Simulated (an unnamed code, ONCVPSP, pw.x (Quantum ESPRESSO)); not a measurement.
## Equation-of-state test of one ONCV potential (Ti)

titanium (Ti), optimised norm-conserving Vanderbilt (ONCV), made with ONCVPSP 4.0.1 (PBEsol, scalar-relativistic). Core [Ne], reference 3s2 3p6 3d2 4s2. Waves: 3s+4s: rc 1.50 bohr, ncon 5, nbas 8, qcut 6.7 1/bohr, 2 projectors; 3p: rc 1.30 bohr, ncon 4, nbas 8, qcut 8.7 1/bohr, 2 projectors, debl 1.1 Ha; 3d: rc 1.80 bohr, ncon 4, nbas 8, qcut 10.4 1/bohr, 1 projector; f scattering state at 0.03 Ha: rc 1.60 bohr, ncon 5, nbas 10, qcut 6.1 1/bohr, 2 projectors, debl 2.5 Ha. Local part: polynomial inside 1.30 bohr (lpopt 5, dvloc0 1 Ha). Core correction: none.

In the p channel the program set the typed energies aside and used -1.425, 0.250 Ha.

Atomic tests: cutoffs needed: 34 Ha and 66 Ha (the cutoffs (Ha) at which the residual kinetic energy of the hardest occupied pseudo-wave falls to 1 and 0.1 mHa per electron); ghost test: no bound ghost flagged; GHOST(+) flagged for s at 69.4 eV; largest excitation error: +33 meV (all-electron minus pseudo) for 3s2 3p6 3d1 4s2, out of 4 test configurations.

Crystal test: fcc Ti in pw.x 7.5, no spin, 14³ k-points, Fermi–Dirac smearing 0.01 Ry, cutoffs 155/620 Ry. The reference is all-electron LAPW (unnamed code) with the same functional, mesh and smearing; V0 and B0 come from Birch–Murnaghan fits to the pressures at five volumes. Errors are pseudo minus all-electron; Δ is the rms difference of the E(V) curves that follow from these fits, minima aligned, over ±6 % about the mean V0. Mesh and smearing are coarse, so the numbers serve the comparison and aren't converged zero-temperature values; the lattice is a test structure that the element need not adopt.

```
V (Å³/atom)  P all-electron (GPa)  P pseudo (GPa)
     16.001                  5.66            6.04
     16.422                  2.38            2.72
     16.843                 -0.56           -0.25
     17.264                 -3.19           -2.92
     17.685                 -5.55           -5.30
```

All-electron: a0 = 4.062 Å (V0 = 16.76 Å³/atom), B0 = 113.1 GPa.

Pseudopotential: mean pressure error (GPa): +0.31; a0 (Å): 4.066; a0 error (%): +0.09; B0 error (%): +0.3; Δ (meV/atom): 1.1.

Q: At the middle volume, how do free energy and pressure move when the wave cutoff is lowered (ecutrho kept at four times it)?

A:

```
cutoff (Ry)  shift of F (meV/atom)  shift of P (GPa)
         70                  +53.4             -2.75
         93                  +14.8             +0.05
        124                   +7.6             -0.21
```

The run at the middle volume (104 k-points, 8 iterations) took about 78 s on one core of a shared host (Intel(R) Xeon(R) Platinum 8488C, 192 threads, 744 GiB, load 122).
